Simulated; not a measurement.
Computed with DFT PBE, scalar-relativistic, plane waves, PAW. Cutoff 420 eV, Γ-centred meshes of about 0.25 Å⁻¹ or finer for metals and 0.3 Å⁻¹ for insulators (2π included), Gaussian smearing. No spin polarisation.

Structures of Cd2S, relaxed with PBE:

A.

```cif
data_structure
_symmetry_space_group_name_H-M 'P-4m2'
_symmetry_Int_Tables_number 115
_cell_length_a 4.1036
_cell_length_b 4.1036
_cell_length_c 9.1248
_cell_angle_alpha 90.000
_cell_angle_beta 90.000
_cell_angle_gamma 90.000
_cell_volume 153.65
loop_
_atom_site_label
_atom_site_type_symbol
_atom_site_symmetry_multiplicity
_atom_site_Wyckoff_symbol
_atom_site_fract_x
_atom_site_fract_y
_atom_site_fract_z
_atom_site_occupancy
Cd1 Cd 2 f 0.50000 0.50000 0.34691 1
Cd2 Cd 1 a 0.00000 0.00000 0.00000 1
Cd3 Cd 1 d 0.00000 0.00000 0.50000 1
S1 S 2 g 0.00000 0.50000 0.16941 1
```

B.

```cif
data_structure
_symmetry_space_group_name_H-M 'P3m1'
_symmetry_Int_Tables_number 156
_cell_length_a 4.1754
_cell_length_b 4.1754
_cell_length_c 10.7092
_cell_angle_alpha 90.000
_cell_angle_beta 90.000
_cell_angle_gamma 120.000
_cell_volume 161.69
loop_
_atom_site_label
_atom_site_type_symbol
_atom_site_symmetry_multiplicity
_atom_site_Wyckoff_symbol
_atom_site_fract_x
_atom_site_fract_y
_atom_site_fract_z
_atom_site_occupancy
Cd1 Cd 1 b 0.33333 0.66667 0.33171 1
Cd2 Cd 1 b 0.33333 0.66667 0.85852 1
Cd3 Cd 1 c 0.66667 0.33333 0.67017 1
Cd4 Cd 1 a 0.00000 0.00000 0.00779 1
S1 S 1 a 0.00000 0.00000 0.24923 1
S2 S 1 b 0.33333 0.66667 0.57359 1
```

C.

```cif
data_structure
_symmetry_space_group_name_H-M 'P-3m1'
_symmetry_Int_Tables_number 164
_cell_length_a 3.8009
_cell_length_b 3.8009
_cell_length_c 5.4119
_cell_angle_alpha 90.000
_cell_angle_beta 90.000
_cell_angle_gamma 120.000
_cell_volume 67.71
loop_
_atom_site_label
_atom_site_type_symbol
_atom_site_symmetry_multiplicity
_atom_site_Wyckoff_symbol
_atom_site_fract_x
_atom_site_fract_y
_atom_site_fract_z
_atom_site_occupancy
Cd1 Cd 2 d 0.66667 0.33333 0.69878 1
S1 S 1 a 0.00000 0.00000 0.00000 1
```

With PBE the energies per atom relative to A are: B +30 meV, C +12 meV.

Question: Does r2SCAN, as single points on these cells at 500 eV, keep the order?

Answer: The order changes from A < C < B to C < A < B.

```
cell  group  coarse PBE screen (meV/atom, to 10)  PBE, fine mesh (meV/atom)  r2SCAN at the PBE cell (meV/atom)  r2SCAN pressure (GPa)  gap PBE (eV)  gap r2SCAN (eV)
   A  P-4m2                                    0                          0                                  0                   -1.5          0.00             0.00
   B   P3m1                                   20                         30                                 37                   -1.6          0.00             0.00
   C  P-3m1                                    0                         12                                -25                   -1.8          0.00             0.00
```

Energies count from A, gaps are read on the mesh, and pressure is positive in compression.

The k mesh leaves some 4 meV/atom of noise in the energy of each metallic cell. With atoms moved at random, A came back, yet its phonons dip to 10i cm⁻¹, so its stability is open. With atoms moved at random, B ended within 5 meV/atom of its own energy, in a cell of lower symmetry. With atoms moved at random, C came back.

Wall time of the runs, where recorded: r2SCAN single point (3 runs, 3 to 6 atoms), 12 to 43 s each on one thread; PBE cell relaxation (3 runs, 3 to 6 atoms), 22 s to 3.7 min each on one thread; PBE phonon run, 7.5 min on 3 threads. They ran on Intel Xeon 6975P-C (Granite Rapids). Launch command of the longest: `dft run input.yaml --threads 3 --pin off --max-ram 7680MiB --backend cpu --events-out ev --progress --plain --runs-dir out`. Each time covers all that its run computed. The hosts were shared with other jobs. The program was a development build.
